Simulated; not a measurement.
Input and command of a plane-wave DFT calculation:

```yaml
crystal:
  lattice:
    - [4.3616333698, 0.0, 0.0]
    - [-2.1808166849, 3.7772853002, 0.0]
    - [0.0, 0.0, 3.3642858209]
  atoms:
    - { symbol: Be, position: [0.3333333333, 0.6666666667, 0.0] }
    - { symbol: Be, position: [0.6666666667, 0.3333333333, 0.0] }
    - { symbol: Be, position: [0.5, 0.0, 0.5] }
    - { symbol: Be, position: [0.5, 0.5, 0.5] }
    - { symbol: Be, position: [0.0, 0.5, 0.5] }
    - { symbol: Pd, position: [0.0, 0.0, 0.0] }
basis:
  ecutwfc: 420
kpoints:
  mp_grid: { grid: [6, 6, 6] }
hamiltonian:
  xc: pbe
scf:
  occupations: { method: gaussian, width: 0.1 }
  lower_state_search: "off"
output:
  forces: true
  stress: true
  eigenvalues: true
```

```bash
dft run input.yaml --threads 1 --pin off --max-ram 2560MiB --backend cpu --events-out ev --progress --plain --runs-dir out
```

Processor: Arm Neoverse V2, 1 thread, on a host shared with other jobs.

Problem. Estimate time, memory and problem size.

Solution. About 1.7 s on 1 thread of Arm Neoverse V2, on a shared host, peak memory 0.31 GiB. It solves 20 bands at 28 k points (the mesh reduced by the symmetry that the task leaves, which can be less than the crystal's) with about 1097 plane waves, in 6 SCF iterations.
